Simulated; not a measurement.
# Property card for ReS₂

The calculation used DFT PBE, scalar-relativistic, plane waves, PAW.

Settings: cutoff 420 eV, Γ-centred mesh 22×22×22 on the computed 3-atom cell, Gaussian smearing of 0.10 eV; no spin polarisation.

The structure is relaxed at this level of theory with its symmetry kept, and needn't be the ground state of this composition.

```
Re S
1.0
    -1.45413    1.45413    7.18990
     1.45413   -1.45413    7.18990
     1.45413    1.45413   -7.18990
Re S
1 2
Direct
  0.00000 0.00000 0.00000
  0.60169 0.60169 0.00000
  0.39831 0.39831 0.00000
```

Task: Formation energy from the elements' standard states (uncorrected)?

Result: -0.083 eV/atom.

Task: Kohn–Sham band gap?

Result: none (metal).

Task: Density of states at the Fermi level?

Result: 1.1 states/eV per cell.

Task: Orbital (Löwdin) character within 0.5 eV of the Fermi level?

Result: Re 5d 59 %, S 3p 37 %.

Task: Bader charge by site (e)?

Result: Re (1 in the cell) 1.01, S (2 in the cell) -0.51.

Spin-orbit coupling is left out, which matters for the bands of heavy elements. The cell holds layers, chains or molecules and no dispersion correction was added, so their binding is poorly described.

A magnetic start lost its moments in a first run, so spin was left out; other magnetic orders weren't tried.

The cell was found from a structure generator's guess, not taken from experiment. Löwdin shares on free-atom orbitals overweight diffuse shells.

Wall-clock times with 3 atoms in the input, where recorded: PBE single point (2 runs), 13 s to 5.3 min each; PBE cell relaxation, 7.3 min. They ran on one thread of Arm Neoverse N1. Launch command: `dft run input.yaml --threads 1 --pin off --max-ram 2560MiB --backend cpu --events-out ev --progress --plain --runs-dir out`. This isn't a like-for-like benchmark. The hosts were shared, so the times are rough. The program was a development build.
